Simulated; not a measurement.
BeS built on the NiAs prototype, relaxed with r2SCAN, was run in a PAW code under altered settings. All numbers are computed, without spin polarisation but where a row says otherwise.

```xyz
4
Lattice="3.3002 0.0000 0.0000 -1.6501 2.8581 0.0000 0.0000 0.0000 5.2552" Properties=species:S:1:pos:R:3 pbc="T T T"
Be    0.0000    0.0000    0.0000
Be    0.0000    0.0000    2.6276
S     0.0000    1.9054    1.3138
S     1.6501    0.9527    3.9414
```

The base run's other keys:
```yaml
kpoints:
  mp_grid: { grid: [6, 6, 2] }
hamiltonian:
  xc: hse06
scf:
  occupations: { method: fixed }
  n_extra_bands: 5
```

It takes 12 iterations with 977 plane waves at 420 eV and 14 k points, and leaves a mean stress of -1.65 GPa. The gap over this mesh is 2.268 eV. It ran on 4 threads of Arm Neoverse V1, on a shared host.

Outcomes, with energy and stress as changes against the base:
```
                                  setting    outcome  ΔF (meV/atom)  Δ mean stress (GPa)  gap on the mesh (eV)  iterations  wall time
PBE hybrid, exx coeff -0.2, omega 0.5 1/Å    refused              –                    –                     –           –     0.01 s
                scf.exx.max_outer_iter: 1    refused              –                    –                     –           –     0.34 s
                   scf.mixing.beta: 0.005  converged            0.0                  0.0                 2.268          18      5.2 s
                       basis.ecutwfc: 750  converged           -0.5                  0.0                 2.268          10       12 s
```
A dash marks a value that wasn't obtained or can't be compared. Stress is positive in compression. The base took 5 s. The base's mesh is coarse for a hybrid, so its own values aren't converged.

- PBE hybrid, exx coeff -0.2, omega 0.5 1/Å. It is rejected at once. Error: invalid value for `hamiltonian.xc.exx.coeff`: must be finite and in (0, 1]; got -0.2
- scf.exx.max_outer_iter: 1. It is rejected at once. Error: invalid value for `scf.exx.max_outer_iter`: an exchange loop that starts behind the semilocal warm-up accepts no state before cycle 2, and this deck runs one: type 2 or more, or drop the key

Within 1 meV an atom, 0.1 GPa and 0.005 eV of the base stay: scf.mixing.beta: 0.005; basis.ecutwfc: 750.

The program warns that its thresholds are loose for a hybrid's stress.

The meshes of the hybrids are coarse, so their gaps aren't converged to the digits shown.
